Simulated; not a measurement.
Is this FeSb result the lowest state?

FeSb is taken as a test cell of our own (not relaxed), 8 atoms in the cell.

Method: DFT, PBE, PAW (an earlier, harder data set), plane waves, scalar-relativistic (development build ahead of 0.2.0).

```yaml
crystal:
  lattice:
    - [5.435598, 0.0, 0.0]
    - [0.0, 5.405984, 0.0]
    - [0.0, 0.0, 5.4149]
  atoms:
    - { symbol: Fe, position: [-0.00203343, 0.00343624, -0.00305228], spin: 2.0 }
    - { symbol: Fe, position: [-0.00234535, 0.50359046, 0.49625178], spin: -2.0 }
    - { symbol: Fe, position: [0.4960914, 0.00300792, 0.49877539], spin: 2.0 }
    - { symbol: Fe, position: [0.50364112, 0.50109106, 0.00189955], spin: -2.0 }
    - { symbol: Sb, position: [0.4969497, 0.49694956, 0.49665787] }
    - { symbol: Sb, position: [0.50185792, -0.00142068, 0.00050282] }
    - { symbol: Sb, position: [-0.00381631, 0.49840586, 0.00166438] }
    - { symbol: Sb, position: [0.00167199, -0.00168395, 0.50396179] }
hamiltonian:
  xc: pbe
  pseudopotentials: { kind: paw }
kpoints:
  mp_grid: { grid: [1, 1, 1], shift: [0, 0, 0] }
magnetization:
  spin_polarized: true
scf:
  occupations: { method: fermi_dirac }
```

Settings in force: cutoff 844 eV, smearing width 0.1 eV; default search for lower states.

The run converged after 42 iterations in all: antiferromagnetic, site moments Fe1 3.22, Fe2 -3.22, Fe3 3.22, Fe4 -3.22 μB, total -0.01 μB per cell.

One k-point is far from converged for this cell: the case tests the SCF and predicts nothing for the material.

Site moments are taken inside atomic spheres and don't add up to the total.

Problem. Would you trust this as the ground state? If a lower solution is known, describe it.

Solution. No. A state 90.9 meV/atom (0.727 eV per cell) lower exists in this cell: ferromagnetic, site moments Fe1 -3.36, Fe2 -3.36, Fe3 -3.36, Fe4 -3.36 μB, total -13.93 μB per cell. It was reached from: standard search for lower states [Fe1 4.00, Fe2 -4.00, Fe3 4.00, Fe4 -4.00 μB]; full search for lower states [Fe1 4.00, Fe2 -4.00, Fe3 4.00, Fe4 -4.00 μB]. “Lowest” means lowest among the runs made in this cell. Sign patterns typed on Fe1 Fe2 Fe3 Fe4: +-+-; other orders that fit weren't typed. No run without spin polarisation was made.

Timing: 3 timed runs behind this (PBE single point; inputs of 8 atoms) took 47 s to 2.8 min of wall time each, on 2 threads (processor not recorded).
